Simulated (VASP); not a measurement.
# Input and output of a VASP PBE single-point calculation on AlAs (strained zincblende)

INCAR

```
LCHARG = .FALSE.
LASPH = .TRUE.
ENCUT = 520
GGA = PE
NBANDS = 11
ISIF = 2
EDIFF = 1E-7
PREC = Accurate
LWAVE = .FALSE.
LREAL = .FALSE.
NELM = 120
NSW = 0
SIGMA = 0.02
IBRION = -1
ISMEAR = -1
```

KPOINTS

```
KPOINTS created by Atomic Simulation Environment
0
Gamma
8 8 8
0 0 0
```

KPOINTS_OPT

```
special points
6
Reciprocal
0.0000000000 0.0000000000 0.0000000000 1
-0.5000000000 -0.5000000000 0.0000000000 1
-0.3750000000 -0.3750000000 0.2500000000 1
-0.3750000000 0.0000000000 0.3750000000 1
0.0000000000 0.0000000000 0.5000000000 1
-0.5000000000 -0.2500000000 0.2500000000 1
```

POSCAR

```
Al As
 1.0000000000000000
    -0.1357261210000000    2.8451447486000001    2.8451447486000001
     2.8451447486000001   -0.1357261210000000    2.8451447486000001
     2.8451447486000001    2.8451447486000001   -0.1357261210000000
 Al  As
   1   1
Cartesian
 -0.0165254782028965 -0.0165254782028965 -0.0165254782028965
  1.4051663222528972  1.4051663222528972  1.4051663222528969
```

VASP ran with the recommended PBE PAW datasets (8 valence electrons in the cell).

Command

```
mpirun -np 1 vasp_std
```

From OUTCAR

```
k-points           NKPTS =     65   k-points in BZ     NKDIM =     65   number of bands    NBANDS=     11

   NELECT =       8.0000    total number of electrons

   dimension x,y,z NGX =    30 NGY =   30 NGZ =   30
   dimension x,y,z NGXF=    60 NGYF=   60 NGZF=   60

  energy-cutoff  :      520.00
  volume of cell :       49.36
      direct lattice vectors                 reciprocal lattice vectors
    -0.135726121  2.845144749  2.845144749    -0.163637571  0.171834861  0.171834861
     2.845144749 -0.135726121  2.845144749     0.171834861 -0.163637571  0.171834861
     2.845144749  2.845144749 -0.135726121     0.171834861  0.171834861 -0.163637571

 k-points in reciprocal lattice and weights: KPOINTS created by Atomic Simulation Env
   0.00000000  0.00000000  0.00000000       0.002
   0.12500000  0.00000000 -0.00000000       0.012
   0.25000000  0.00000000 -0.00000000       0.012
   0.37500000  0.00000000  0.00000000       0.012
   0.50000000  0.00000000 -0.00000000       0.006
   0.12500000  0.12500000  0.00000000       0.012
   0.25000000  0.12500000  0.00000000       0.023
   0.37500000  0.12500000  0.00000000       0.023
   ...

 E-fermi :   3.8488

 k-point     1 :       0.0000    0.0000    0.0000
  band No.  band energies     occupation
      1      -8.2115      2.00000
      2       3.0736      2.00000
      3       3.0736      2.00000
      4       3.4660      2.00000
      5       4.4878      0.00000
      6       7.1141      0.00000
      7       7.1141      0.00000
      8       8.0071      0.00000
      9      11.6861      0.00000
     10      12.0771      0.00000
     11      12.0771      0.00000

 k-point     2 :       0.1250    0.0000   -0.0000
  band No.  band energies     occupation
      1      -8.0805      2.00000
      2       1.6671      2.00000
      3       2.9551      2.00000
      4       3.2819      2.00000
      5       5.4257      0.00000
      6       7.3698      0.00000
      7       7.4918      0.00000
      8       8.1699      0.00000
      9      11.4440      0.00000
     10      11.6490      0.00000
     11      12.3972      0.00000

 k-point     3 :       0.2500    0.0000   -0.0000
  band No.  band energies     occupation
      1      -7.7211      2.00000
      2      -0.1292      2.00000
      3       2.7175      2.00000
      4       2.9770      2.00000
      5       5.5553      0.00000
      6       7.7767      0.00000
      7       8.1953      0.00000
      8       9.1644      0.00000
      9      11.1267      0.00000
     10      11.7741      0.00000
     11      12.5073      0.00000

 k-point     4 :       0.3750    0.0000    0.0000
  band No.  band energies     occupation
      1      -7.2691      2.00000
      2      -1.5049      2.00000
      3       2.5259      2.00000
      4       2.7357      2.00000
      5       5.3083      0.00000
      6       7.8118      0.00000
      7       8.2079      0.00000
      8      10.5414      0.00000
      9      12.0538      0.00000
     10      12.2339      0.00000
     11      13.3887      0.00000

 k-point     5 :       0.5000    0.0000   -0.0000
  band No.  band energies     occupation
      1      -7.0365      2.00000
      2      -2.0528      2.00000
      3       2.4562      2.00000
      4       2.6481      2.00000
      5       5.1981      0.00000
      6       7.7434      0.00000
      7       8.1380      0.00000
      8      10.8585      0.00000
      9      13.3412      0.00000
     10      13.6878      0.00000
     11      14.1841      0.00000

 k-point     6 :       0.1250    0.1250    0.0000
  band No.  band energies     occupation
      1      -8.0285      2.00000
      2       1.7395      2.00000
      3       2.5892      2.00000
      4       2.9454      2.00000
      5       5.9215      0.00000
      6       6.7855      0.00000
      7       7.9077      0.00000
      8       8.4325      0.00000
      9      10.5290      0.00000
     10      12.3282      0.00000
     11      12.7431      0.00000

 k-point     7 :       0.2500    0.1250    0.0000
  band No.  band energies     occupation
      1      -7.7359      2.00000
      2       0.3107      2.00000
      3       2.3369      2.00000
      4       2.6361      2.00000
      5       6.4232      0.00000
      6       6.7257      0.00000
      7       8.5134      0.00000
      8       8.9496      0.00000
      9      10.4911      0.00000
     10      12.4626      0.00000
     11      13.5318      0.00000

 k-point     8 :       0.3750    0.1250    0.0000
  band No.  band energies     occupation
      1      -7.3001      2.00000
      2      -1.1130      2.00000
      3       2.0002      2.00000
      4       2.4054      2.00000
      5       6.1796      0.00000
      6       7.4159      0.00000
      7       8.7394      0.00000
      8       9.0410      0.00000
      9      11.8695      0.00000
     10      13.0562      0.00000
     11      13.9001      0.00000

 k-point     9 :       0.5000    0.1250    0.0000
  band No.  band energies     occupation
      1      -6.9734      2.00000
      2      -1.9067      2.00000
      3       1.6711      2.00000
      4       2.3837      2.00000
      5       6.0473      0.00000
      6       7.6020      0.00000
      7       8.5982      0.00000
      8      10.2616      0.00000
      9      12.3454      0.00000
     10      13.7320      0.00000
     11      14.4081      0.00000

 k-point    10 :      -0.3750    0.1250    0.0000
  band No.  band energies     occupation
      1      -7.0684      2.00000
      2      -1.6968      2.00000
      3       1.5155      2.00000
      4       2.5693      2.00000
      5       6.1210      0.00000
      6       7.7906      0.00000
      7       8.4546      0.00000
      8      10.6885      0.00000
      9      12.1748      0.00000
     10      12.9234      0.00000
     11      13.8332      0.00000

 k-point    11 :      -0.2500    0.1250   -0.0000
  band No.  band energies     occupation
      1      -7.4813      2.00000
      2      -0.6264      2.00000
      3       1.6400      2.00000
      4       2.8838      2.00000
      5       6.3317      0.00000
      6       7.9795      0.00000
      7       8.3426      0.00000
      8       9.3800      0.00000
      9      11.0867      0.00000
     10      12.4558      0.00000
     11      13.5464      0.00000

 k-point    12 :      -0.1250    0.1250    0.0000
  band No.  band energies     occupation
      1      -7.8789      2.00000
      2       0.7323      2.00000
      3       2.1818      2.00000
      4       3.1741      2.00000
      5       6.2246      0.00000
      6       7.5088      0.00000
      7       8.1821      0.00000
      8       8.4127      0.00000
      9      10.8733      0.00000
     10      11.6818      0.00000
     11      13.2118      0.00000

 k-point    13 :       0.2500    0.2500    0.0000
  band No.  band energies     occupation
      1      -7.5201      2.00000
      2       0.0391      2.00000
      3       1.7778      2.00000
      4       2.2037      2.00000
      5       5.7208      0.00000
      6       6.7896      0.00000
      7       9.5243      0.00000
      8       9.6001      0.00000
      9      10.4647      0.00000
     10      13.1041      0.00000
     11      14.8243      0.00000

 k-point    14 :       0.3750    0.2500    0.0000
  band No.  band energies     occupation
      1      -7.1444      2.00000
      2      -0.9151      2.00000
      3       1.3042      2.00000
      4       1.9614      2.00000
      5       5.8128      0.00000
      6       6.6474      0.00000
      7       9.3767      0.00000
      8      10.2410      0.00000
      9      12.1607      0.00000
     10      14.0428      0.00000
     11      15.0313      0.00000

 k-point    15 :       0.5000    0.2500    0.0000
  band No.  band energies     occupation
      1      -6.8026      2.00000
      2      -1.6422      2.00000
      3       0.6916      2.00000
      4       1.9489      2.00000
      5       6.0019      0.00000
      6       7.6910      0.00000
      7       9.1505      0.00000
      8      10.0845      0.00000
      9      12.8950      0.00000
     10      14.4121      0.00000
     11      14.9981      0.00000

 k-point    16 :      -0.3750    0.2500   -0.0000
  band No.  band energies     occupation
      1      -6.7809      2.00000
      2      -1.6760      2.00000
      3       0.3282      2.00000
      4       2.1671      2.00000
      5       6.2459      0.00000
      6       8.6144      0.00000
      7       9.7434      0.00000
      8       9.9205      0.00000
      9      11.2442      0.00000
     10      12.5408      0.00000
     11      15.3681      0.00000

 ...

  Total       -0.8513400     -0.8513400     -0.8513400      0.6960791      0.6960791      0.6960791
  in kB      -27.6361402    -27.6361402    -27.6361402     22.5960691     22.5960691     22.5960691
  external PRESSURE =     -27.6361402 kB  Pullay stress =       0.0000000 kB

 POSITION                                       TOTAL-FORCE (eV/Angst)
 -----------------------------------------------------------------------------------
      5.53804      5.53804      5.53804        -0.029811     -0.029811     -0.029811
      1.40517      1.40517      1.40517         0.029811      0.029811      0.029811
 -----------------------------------------------------------------------------------
    total drift:                               -0.000181     -0.000181     -0.000181

  FREE ENERGIE OF THE ION-ELECTRON SYSTEM (eV)
  ---------------------------------------------------
  free  energy   TOTEN  =        -9.3188790161 eV

  energy  without entropy=       -9.3188790161  energy(sigma->0) =       -9.31887902
```

- gap between bands v and c: 1.02 eV
- least direct gap: 1.02 eV
- pressure: -2.8 GPa
- largest force: 0.05 eV/Å

Band v is the last that the valence electrons fill when counted band by band, and c is the next.

The run took about 30 s on one core of a shared host (Intel Xeon Platinum 8488C) and held 0.2 GiB at most.
